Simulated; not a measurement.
Crystal: TiAs.

```
Ti As
1.0
     3.19461    0.00000    0.00000
     0.00000    3.19461    0.00000
     0.00000    0.00000    3.19461
Ti As
1 1
Direct
  0.50000 0.50000 0.50000
  0.00000 0.00000 0.00000
```

The cell was built by a generator and needn't be a form met in nature.

```yaml
Program: an electronic-structure code
Task: relaxation of cell and atoms
Functional: PBEsol
Potentials_or_basis: built-in PAW
Cutoff: "420 eV (not typed: the program's choice for these potentials)"
k_mesh: 8 × 8 × 8
Occupations: fermi-dirac, width 0.05 eV
Spin: no spin polarisation
```

At the start: volume 16.30 Å³/atom.

Q: Where does the relaxation end?

A: It ends after 5 steps and the volume is 15.61 Å³/atom (-4.2 %); space group Pm-3m (No. 221, to 0.05 Å).

The path:
| step | energy change (eV) | largest force (eV/Å) | volume (Å³) |
| --- | --- | --- | --- |
| 1 | 0.0000 | 0.0000 | 32.60 |
| 2 | -0.0111 | 0.0000 | 30.28 |
| 3 | -0.0232 | 0.0000 | 31.29 |
| 4 | -0.0233 | 0.0000 | 31.23 |
| 5 | -0.0231 | 0.0000 | 31.23 |

Final structure:
```
Ti As
1.0
     3.14901    0.00000    0.00000
     0.00000    3.14901    0.00000
     0.00000    0.00000    3.14901
Ti As
1 1
Direct
  0.50000 0.50000 0.50000
  0.00000 0.00000 0.00000
```

Caveat: the plane-wave basis is chosen anew once the cell has moved, so the energies of steps on either side of that aren't comparable; the PAW data sets come from PBE, with cores solved anew for the run's functional, which leaves a small shift of forces and pressure.

The PBEsol cell relaxation behind this (2 atoms in its input) took 7.7 s of wall time on 2 threads of Intel Xeon at 2.7 GHz, with a peak memory of 0.36 GiB. The command was `dft run input.yaml --threads 2 --pin off --max-ram 5632MiB --backend cpu --events-out ev --progress --plain --runs-dir out`. The host was shared, and the program was a development build.
